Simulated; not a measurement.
## Computed properties of MgCd3F8 (fluorite sites, Cmmm)

All numbers come from a PAW code. Values at 0 K without nuclear motion; no magnetic order is allowed, and the phase may be a hypothetical one.

A 12-atom cell of MgCd3F8 built on the fluorite structure (relaxed group Cmmm), relaxed with r2SCAN. Around Cd lie 8 F at 2.30–2.34 Å; around F lie 2 Mg at 2.25 Å and 2 Cd at 2.33 Å; around F lie 4 Cd at 2.28–2.30 Å; around Cd lie 8 F at 2.28–2.33 Å; around F lie 1 Mg at 2.16 Å and 3 Cd at 2.33–2.34 Å; around Mg lie 8 F at 2.16–2.25 Å.

Space group Cmmm (No. 65). a = 7.400 Å, b = 10.589 Å, c = 3.768 Å, α = 90.00°, β = 90.00°, γ = 90.00°

| atom | site | symmetry | x | y | z |
| --- | --- | --- | --- | --- | --- |
| Cd | 2a | mmm | 0.0000 | 0.0000 | 0.0000 |
| F | 4j | m2m | 0.5000 | 0.1164 | 0.5000 |
| F | 4j | m2m | 0.5000 | 0.3752 | 0.5000 |
| Cd | 4f | ..2/m | 0.2500 | 0.7500 | 0.5000 |
| F | 8p | ..m | 0.7349 | 0.8797 | 0.0000 |
| Mg | 2b | mmm | 0.5000 | 0.0000 | 0.0000 |

Relaxed lattice by functional, symmetry kept:

| functional | k mesh | a (Å) | b (Å) | c (Å) | volume (Å³/atom) |
| --- | --- | --- | --- | --- | --- |
| PBE | 4×4×6 | 7.510 | 10.764 | 3.839 | 12.93 |
| r2SCAN | 4×4×6 | 7.400 | 10.589 | 3.768 | 12.30 |
| PBEsol | 4×4×6 | 7.404 | 10.589 | 3.767 | 12.30 |

Band edges at fixed r2SCAN geometry:
```tsv
level	k mesh	gap (eV)	kind	edges	least direct gap (eV)
PBE	4×4×8	3.31	indirect	Z → Γ	3.53
PBE+SOC	4×4×8	3.31	indirect	Z → Γ	3.51
r2SCAN	4×4×8	4.00	indirect	Z → Γ	4.21
HSE06	4×4×4	5.40	indirect	Z → Γ	5.63
PBE0	4×4×4	6.16	indirect	Z → Γ	6.38
```
PBE: smearing of 0.02 eV; the others have fixed occupations.
Wave cutoffs: 420 eV, 500 eV (r2SCAN).

HSE06 gives an indirect gap of 5.40 eV, from Z to Γ; the least direct gap is 5.63 eV at Γ. Spin-orbit coupling changes the PBE gap by -0.003 eV, to 3.31 eV.

r2SCAN covers 33 % of the step from PBE to HSE06. For gaps to 0.1 eV, spin-orbit coupling (up to 0.02 eV here) can be left out. All these functionals give a gap of the same kind, indirect.

r2SCAN (ground state on 4×4×6): The electronic dielectric tensor ε∞ is 2.52, 2.51 and 2.51 along x, y and z. Born charges, averaged over directions: Cd +2.39 to +2.43, F -1.20 to -1.17, Mg +2.24 e. The program notes that the ground state's band table doesn't vouch for all the bands that the response reads.

On the PBEsol cell (a = 7.404 Å, b = 10.589 Å, c = 3.767 Å), with PBEsol: One optical level at Γ is imaginary (25i cm⁻¹, printed negative), so this structure is unstable at this level. The electronic dielectric tensor ε∞ is 2.74 along x and y, 2.73 along z. Born charges, averaged over directions: Cd +2.41 to +2.45, F -1.21 to -1.18, Mg +2.26 e. The program notes that the ground state's band table doesn't vouch for all the bands that the response reads.

Only the levels marked +SOC include spin-orbit coupling.

The meshes of the hybrids are coarse, so their gaps aren't converged to the digits shown.

Run times: 10 timed runs behind this needed 3.9 to 79 s of wall time each (median 10 s), on one NVIDIA H100 GPU, with 2 threads of AMD EPYC 7R13 (Zen 3). Among them: r2SCAN single point, 3.9 s; PBE band structure, 5.7 s; PBEsol relaxation, 8.5 s; PBE relaxation, 11 s; HSE06 single point, 74 s; PBE0 single point, 79 s. Each time covers all that its run computed. The hosts were shared, so the times are rough. The program was a development build.
